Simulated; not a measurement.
## Structures of V$_{3}$I: which is lowest?

Plane-wave DFT with scalar-relativistic PAW potentials, cutoff 420 eV, Γ-centred meshes chosen by cell and gap, Gaussian smearing with energies taken to zero width. Every cell was relaxed (cell and atoms) in a run of its own, within the symmetry of its start. Functional: PBE.

Relaxed structures (starts from databases or built by putting these elements on another compound's sites):
A. Pm-3m, 4 atoms in the computed cell, a = 3.944 Å; sites (symmetry × multiplicity) V 4/mm.m × 3, I m-3m × 1; start: built
B. Fm-3m, 4 atoms in the computed cell, a = 6.242 Å; sites (symmetry × multiplicity) V -43m × 8 + m-3m × 4, I m-3m × 4; start: built

Task: Rank them by energy. Could pressure change the order?

Result:
| structure | group | E − E(lowest) (meV/atom) | V (Å³/atom) | gap on mesh (eV) |
| --- | --- | --- | --- | --- |
| A | Pm-3m | 0.0 | 15.34 | 0.00 |
| B | Fm-3m | 17.0 | 15.20 | 0.00 |

A is lowest, 17 meV/atom under B. The two lowest differ in volume by under 3 %, too little for a first-order estimate of what pressure does to that pair (other pairs aren't weighed here); with rigid cells even 3 % in favour of the higher one would need about 6 GPa. Other structures may lie lower than all of these, and vibrations aren't counted.

Spin-orbit coupling is left out, which matters for the bands of heavy elements.

Timing: of two timed runs behind this (PBE cell relaxation; inputs of 4 atoms), the shorter needed 43 s of wall time and the longer 3.4 min, on one thread of Arm Neoverse V2. Launch command: `dft run input.yaml --threads 1 --pin off --max-ram 2560MiB --backend cpu --events-out ev --progress --plain --runs-dir out`. The hosts were shared, so the times are rough. The program was a development build.
